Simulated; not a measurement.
All numbers below come from an electronic-structure code, DFT PBE, scalar-relativistic, plane waves, PAW. All cells share a 420 eV cutoff and Γ-centred k meshes spaced at most about 0.3 Å⁻¹ (about 0.25 or finer for metals, 2π included). No spin polarisation.

These are static total energies at zero pressure.

Two forms of Ta2B2C3 were relaxed alike.

1.

```yaml
crystal:
  lattice:
    - [4.16100, -1.42845, 0.00000]
    - [4.16100, 1.42845, 0.00000]
    - [-1.12261, 0.00000, 5.62641]
  atoms:
    - { symbol: Ta, position: [0.63157, 0.63157, 0.28540] }
    - { symbol: Ta, position: [0.36843, 0.36843, 0.71460] }
    - { symbol: B, position: [0.89824, 0.89824, 0.20501] }
    - { symbol: B, position: [0.10176, 0.10176, 0.79499] }
    - { symbol: C, position: [0.00000, 0.00000, 0.00000] }
    - { symbol: C, position: [0.35283, 0.35283, 0.31924] }
    - { symbol: C, position: [0.64717, 0.64717, 0.68076] }
```

2.

```yaml
crystal:
  lattice:
    - [2.87791, 0.00000, 0.00000]
    - [-1.43896, 2.49234, 0.00000]
    - [0.00000, 0.00000, 10.83705]
  atoms:
    - { symbol: Ta, position: [0.33333, 0.66667, 0.12986] }
    - { symbol: Ta, position: [0.66667, 0.33333, 0.87014] }
    - { symbol: B, position: [0.00000, 0.00000, 0.30359] }
    - { symbol: B, position: [0.00000, 0.00000, 0.69641] }
    - { symbol: C, position: [0.33333, 0.66667, 0.70188] }
    - { symbol: C, position: [0.66667, 0.33333, 0.29812] }
    - { symbol: C, position: [0.00000, 0.00000, 0.00000] }
```

Problem. Which would you expect to be lower, and how large is the difference?

Solution. Cell 2 is lower, by 108 meV/atom. Cell 1 has space group C2/m (No. 12), 9.6 Å³/atom and no gap on its mesh; cell 2 has space group P-3m1 (No. 164), 11.1 Å³/atom and no gap. Counting C atoms around B and Ta (those within 1.25 times the shortest such distance or 1.15 times the sum of covalent radii, 1.27 where that leaves under three; a plus sign parts nearer from farther groups), cell 1 has Ta 6, B 3 and cell 2 has Ta 3+3, B 3. In cell 1, Ta is surrounded by 6 C at 2.25–2.37 Å, 3 B at 2.35–2.38 Å and 2 Ta at 2.86 Å; B is surrounded by 3 C at 1.58–1.65 Å and 3 Ta at 2.35–2.38 Å; C on a site of symmetry 2/m has 2 B at 1.58 Å and 4 Ta at 2.28 Å; 1 more site not described. In cell 2, around Ta lie 3 C at 2.18 Å, 3 C at 2.47 Å, 3 B at 2.51 Å and 6 Ta at 2.88 Å; B is surrounded by 3 C at 1.66 Å and 3 Ta at 2.51 Å; C on a site of symmetry 3m has 3 B at 1.66 Å and 3 Ta at 2.47 Å; 1 more site not described. Both come from invented guesses.

Spin–orbit coupling, which can matter for Ta, is left out. Cells relaxed within their symmetry can be saddle points.
